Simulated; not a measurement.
**Two states of NiIrO₂**

```
Ni Ir O
1.0
     3.55899    0.02409    0.00610
     0.02409    3.52730   -0.03153
     0.00610   -0.03153    3.56520
Ni Ir O
1 1 2
Direct
  0.51680 0.49750 0.51779
  0.99336 0.98900 0.01783
  0.99255 0.49939 0.01046
  0.00747 0.98949 0.51763
```

Method: r2SCAN, with U_eff = 2.28 eV on Ir d, U_eff = 1.41 eV on Ni d (all-electron-ortho-atomic projectors); PAW, plane waves to 500 eV, 5×5×5 (shifted by 0, 0.5, 0 steps) mesh, fermi-dirac occupations (width 0.0391 eV), atoms fixed.

State A: Ni1 up (collinear spin). State B: Ni1 up, Ir2 up (collinear spin).

Q: Compare the two self-consistent states.

A: State B is lower by 3.3 meV an atom at zero smearing. So small a gap isn't resolved on this mesh where a state is a metal.

| state | free energy (meV/atom) | largest moment in a small sphere (μB) | net moment (μB/cell) | gap on mesh (eV) | pressure (GPa) | largest force (eV/Å) |
| --- | --- | --- | --- | --- | --- | --- |
| A | 2.9 | 1.01 | 1.07 | metal | 48.8 | 3.16 |
| B | 0.0 | 1.06 | 2.44 | metal | 51.7 | 2.90 |

Origin: a cell with a point defect, so it need not be a known compound. Caveats: another magnetic order, which this cell may not hold, can open a gap; the k mesh is coarse if the cell is a metal; atoms or cell far from equilibrium.

Timing: two timed runs behind this (inputs of 4 atoms) needed 1.8 min of wall time each, on one thread (processor not recorded). The program was a development build.
